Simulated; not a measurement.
Theory: DFT PBE, scalar-relativistic, plane waves, PAW. All cells share a 420 eV cutoff and Γ-centred k meshes spaced at most about 0.3 Å⁻¹ (about 0.25 or finer for metals, 2π included). No spin polarisation.

Each guess is relaxed in cell and atoms at zero pressure, on a coarse mesh first where it starts far from rest and then on a converged one. The steps can't lower the symmetry of the start, but it can rise. Energies are static (0 K, no zero-point motion).

Two unrelaxed guesses for MgBe₂S₃:

A.

```cif
data_structure
_symmetry_space_group_name_H-M 'P-4m2'
_symmetry_Int_Tables_number 115
_cell_length_a 3.5705
_cell_length_b 3.5705
_cell_length_c 7.8660
_cell_angle_alpha 90.000
_cell_angle_beta 90.000
_cell_angle_gamma 90.000
_cell_volume 100.28
loop_
_atom_site_label
_atom_site_type_symbol
_atom_site_symmetry_multiplicity
_atom_site_Wyckoff_symbol
_atom_site_fract_x
_atom_site_fract_y
_atom_site_fract_z
_atom_site_occupancy
Mg1 Mg 1 a 0.00000 0.00000 0.00000 1
Be1 Be 2 g 0.00000 0.50000 0.73761 1
S1 S 1 b 0.50000 0.50000 0.00000 1
S2 S 2 g 0.00000 0.50000 0.37863 1
```

B.

```cif
data_structure
_symmetry_space_group_name_H-M 'Cmmm'
_symmetry_Int_Tables_number 65
_cell_length_a 5.3975
_cell_length_b 9.0647
_cell_length_c 4.1876
_cell_angle_alpha 90.000
_cell_angle_beta 90.000
_cell_angle_gamma 90.000
_cell_volume 204.89
loop_
_atom_site_label
_atom_site_type_symbol
_atom_site_symmetry_multiplicity
_atom_site_Wyckoff_symbol
_atom_site_fract_x
_atom_site_fract_y
_atom_site_fract_z
_atom_site_occupancy
Mg1 Mg 2 a 0.00000 0.00000 0.00000 1
Be1 Be 4 f 0.25000 0.75000 0.50000 1
S1 S 4 i 0.50000 0.83891 0.00000 1
S2 S 2 c 0.50000 0.00000 0.50000 1
```

Task: Where do they end, and which end is lower?

Result: A ends lower, by 240 meV/atom. A: P-4m2 at 16.7 Å³/atom → P-4m2 at 21.2 Å³/atom; B: Cmmm at 17.1 Å³/atom → Cmmm at 16.9 Å³/atom. Counting S atoms around Be and Mg (those within 1.25 times the shortest such distance or 1.15 times the sum of covalent radii; a plus sign parts nearer from farther groups), the end of A has Mg 4, Be 1+4 and the end of B has Mg 6, Be 4. End of A. Conventional cell: a = 3.344 Å, c = 11.396 Å. Mg has 4 S at 2.36 Å; around Be lie 1 S at 2.06 Å and 4 S at 2.41 Å; S on a site of symmetry -4m2 is surrounded by 4 Mg at 2.36 Å; 1 more site not described. End of B. Conventional cell: a = 4.388 Å, b = 14.746 Å, c = 3.131 Å. Mg is surrounded by 6 S at 2.62–2.70 Å and 2 Mg at 3.13 Å; around Be lie 4 S at 2.19 Å and 2 Be at 2.19 Å; S on a site of symmetry m2m is surrounded by 4 Be at 2.19 Å and 1 Mg at 2.62 Å; 1 more site not described.

Ends held by symmetry can be saddle points. Neither end is the lowest form computed: that has Mg and Be ordered on rock salt sites, space group P-3m1 (No. 164) and lies 107 meV/atom below the better end. No dispersion correction is applied, so the spacing and binding between layers, chains or molecules are poorly described (P-4m2), and this can change margins and order among such cells. Some candidate types were left out of the draw beforehand, so a known form may be missing.
